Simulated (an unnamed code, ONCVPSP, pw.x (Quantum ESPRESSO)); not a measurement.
## Equation-of-state test of one ONCV potential (N (Z = 7))

ONCVPSP 4.0.1.1 (patched build) input, shortened (lines: element, Z, core and valence counts, functional; n l f; lmax; l rc ep ncon nbas qcut; lloc lpopt rc5 dvloc0; l nproj debl; icmod fcfact rcfact), PBEsol, scalar-relativistic:

```
  N 7.00    1    2  -116133      upf
    1    0    2.00
    2    0    1.50
    2    1    3.50
    1
    0    1.10    0.00    4    7    7.40
    1    2.25    0.00    4    8    8.00
    4    4    0.70    2.00
    0    2    2.90
    1    1    1.60
    0    0.00    0.00
```

Atomic tests: cutoffs needed: 24 Ha and 72 Ha (the cutoffs (Ha) at which the residual kinetic energy of the hardest occupied pseudo-wave falls to 1 and 0.1 mHa per electron); ghost test: no bound ghost flagged; no localised positive-energy state flagged; largest excitation error: +582 meV (all-electron minus pseudo) for 2s2 2p1, out of 4 test configurations.

Crystal test: fcc N in pw.x 7.5, no spin, 18³ k-points, Fermi–Dirac smearing 0.01 Ry, cutoffs 165/660 Ry. The lattice is a test structure that the element need not adopt, and mesh and smearing are coarse. Spin polarisation is left out.

pw.x input:

```
&control
  calculation='scf', prefix='x', pseudo_dir='./', outdir='./tmp', tstress=.true., disk_io='none'
/
&system
  ibrav=0, nat=1, ntyp=1, ecutwfc=165, ecutrho=660, nbnd=9,
  occupations='smearing', smearing='fd', degauss=0.01
/
&electrons
  conv_thr=1e-09, mixing_beta=0.4, electron_maxstep=70
/
ATOMIC_SPECIES
N 1.0 N.UPF
CELL_PARAMETERS angstrom
  0.00000000 1.53368245 1.53368245
  1.53368245 0.00000000 1.53368245
  1.53368245 1.53368245 0.00000000
ATOMIC_POSITIONS crystal
N 0.0000 0.0000 0.0000
K_POINTS automatic
18 18 18 0 0 0
```

```bash
pw.x < N.scf.in > N.scf.out
```

Q: How does the run end?

A: It converges; the pressure is 4.17 GPa against 0.53 GPa from all-electron LAPW. The largest radius (2.25 bohr) exceeds half the bond length (2.05 bohr), so the spheres overlap, which is one possible source of error among others. This is a poor potential for the solid. The log shows:

```
Message from routine setup:
     using ibrav=0 with symmetry is DISCOURAGED, use correct ibrav instead
     lattice parameter (alat)  =       4.0987  a.u.
     unit-cell volume          =      48.6892 (a.u.)^3
     number of electrons       =         5.00
     number of Kohn-Sham states=            9
     kinetic-energy cutoff     =     165.0000  Ry
     charge density cutoff     =     660.0000  Ry
     scf convergence threshold =      1.0E-09
     Exchange-correlation= PBESOL
     number of k points=   195  Fermi-Dirac smearing, width (Ry)=  0.0100
     iteration #  1     ecut=   165.00 Ry     beta= 0.40
     total energy              =     -19.26072833 Ry
     estimated scf accuracy    <       0.00013824 Ry
     iteration #  2     ecut=   165.00 Ry     beta= 0.40
     total energy              =     -19.26080055 Ry
     estimated scf accuracy    <       0.00005110 Ry
     iteration #  3     ecut=   165.00 Ry     beta= 0.40
     total energy              =     -19.26080358 Ry
     estimated scf accuracy    <       0.00000003 Ry
     iteration #  4     ecut=   165.00 Ry     beta= 0.40
     total energy              =     -19.26080365 Ry
     estimated scf accuracy    <          2.7E-09 Ry
     iteration #  5     ecut=   165.00 Ry     beta= 0.40
     the Fermi energy is     9.3373 ev
!    total energy              =     -19.26080365 Ry
     estimated scf accuracy    <          6.8E-10 Ry
     smearing contrib. (-TS)   =      -0.00291427 Ry
     The total energy is F=E-TS. E is the sum of the following terms:
     one-electron contribution =       3.65134284 Ry
     hartree contribution      =       1.46322481 Ry
     xc contribution           =      -4.59811812 Ry
     ewald contribution        =     -19.77433892 Ry
     convergence has been achieved in   5 iterations
          total   stress  (Ry/bohr**3)                   (kbar)     P=       41.74
     Message from routine punch:
     Nothing written, as per user request (disk_io='none')
```

One of the runs behind this, made with ONCVPSP, needed 2.4 s of wall time on one thread of Arm Neoverse N1. Command: `oncvpsp.x < N.dat > N.out`. The machine was shared, so the time is rough.
